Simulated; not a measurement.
The elements of this relaxed trial crystal are hidden behind letters.

```
lattice vectors (Å)
   4.5586    0.0000    0.0000
   2.2628    6.0917    0.0000
   0.4966    2.8806    6.6942
fractional positions
X 0.3325 0.8435 0.8527
X 0.9460 0.2393 0.0369
X 0.0820 0.7638 0.4008
Z 0.6988 0.5620 0.2585
Z 0.7258 0.1187 0.6099
Q 0.3689 0.4282 0.7951
```

Computed with an electronic-structure code, DFT PBE, scalar-relativistic, plane waves, PAW. Cutoff 420 eV, Γ-centred 8×6×6 mesh (6-atom cell), Gaussian smearing of 0.10 eV, no spin polarisation.

```
Space group                              : P1 (No. 1)
Conventional cell                        : a = 4.559 Å, b = 6.498 Å, c = 7.305 Å, α = 66.8°, β = 86.1°, γ = 69.6°
Volume per atom                          : 30.98 Å³
Density                                  : 5.92 g/cm³
Formation energy                         : +0.03 eV/atom
Gap on the 8×6×6 mesh of the 6-atom cell : 0 eV (a metal)
```

Energies are uncorrected and count from the elements' standard states at the same level.

Question: X is a p-block element of period 5, Z is a p-block element of period 5 and Q is a p-block element of period 4. Which elements are they?

Answer: X = In, Z = Sb, Q = As, so the formula is In3Sb2As. Density times volume gives a mean mass of 5.92 × 30.98/1.6605 = 110.4 u per atom, and this set has 110.5 u. Around In on its first site lie 1 As at 2.84 Å, 3 Sb at 2.95–3.03 Å and 1 In at 3.28 Å; Sb on its first site is surrounded by 4 In at 2.96–3.03 Å and 1 Sb at 2.98 Å; As is surrounded by 4 In at 2.80–2.89 Å and 1 Sb at 2.84 Å; 3 more sites not described. Other sets within the hints have nearly the same mass, so mass alone doesn't settle it; this one was computed.

These runs have no spin–orbit coupling, which can matter for Sb. Another cell of the same search, in P1, lies 55 meV/atom lower, so this cell isn't the stable form at this level.

Run times: 4 of the runs behind this (inputs of 6 atoms; 1 unconverged or failed) lasted 2.1 to 12 min of wall time each, on 1 to 4 threads of Arm Neoverse V1. Launch command of the longest: `dft run input.yaml --threads 1 --pin off --max-ram 2560MiB --backend cpu --events-out ev --progress --plain --runs-dir out`. The hosts were shared, and the program was a development build.
